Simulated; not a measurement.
The computed numbers are results of PBEsol, scalar-relativistic (collinear spin) in a plane-wave PAW code at 420 eV, 10×10×10 k-mesh, Gaussian smearing of 0.05 eV; PAW files: the program's generated set soft_2.

A crystal of composition XRh, relaxed at this level of theory, gives this pattern between 10° and 80°.

Cu Kα1 powder pattern (kinematic, no thermal factors).
2θ (°) (relative intensity): 26.15 (4), 37.32 (100), 46.14 (1), 53.80 (17), 60.78 (2), 67.30 (34), 79.56 (11)

**Question.** Which lattice and cell does the pattern come from?

**Answer.** Cubic, space group Pm-3m (No. 221), a = 3.405 Å, b = 3.405 Å, c = 3.405 Å, α = 90.00°, β = 90.00°, γ = 90.00°. The line positions fix the lattice at most, not the space group, and lines under 1 % of the strongest aren't listed; this is the group of the computed cell.

A compound XRh has these computed properties.

```yaml
Band_gap: zero (metallic)
Density_of_states_at_the_Fermi_level: 0.38 states/(eV·atom)
Magnetic_state: ferromagnetic (the only order tried)
Site_spin_moments: X 6.95; Rh -0.12 μB
Spin_moment_of_the_cell: 6.98 μB
f_electrons_orthogonalised_atomic_orbitals: X 7.13
Formation_energy_from_the_elements_0_K_uncorrected: -0.73 eV/atom
Bulk_modulus_Birch–Murnaghan: 116 GPa
Pressure_derivative_B0′: 4.6
```

Sites: X on 1a, Rh on 1b.

**Question.** Which element is X?
A. Gd
B. Sm
C. Tb
D. Dy

**Answer.** A. X is Gd, so the compound is GdRh.

The start was a prototype's sites filled with these elements; the Crystallography Open Database holds the compound in this structure.

Without a U the 4f levels of Gd lie too near the Fermi level, so their share of the states there, and what hangs on it, is overstated. For elements this heavy, spin–orbit coupling would shift levels and gaps; it isn't included here. Site moments are of spin, integrated over atomic spheres. Only parallel moments were tried, so the real magnetic order may be another.

Run times: 5 of the runs behind this (inputs of 2 atoms) took 6.9 to 12 s of wall time each (median 7.3 s), on 4 threads (processor not recorded). Launch command: `dft run input.yaml --threads 4 --pin off --max-ram 4096MiB --backend cpu --events-out ev --progress --plain --runs-dir out`. The program was a development build.
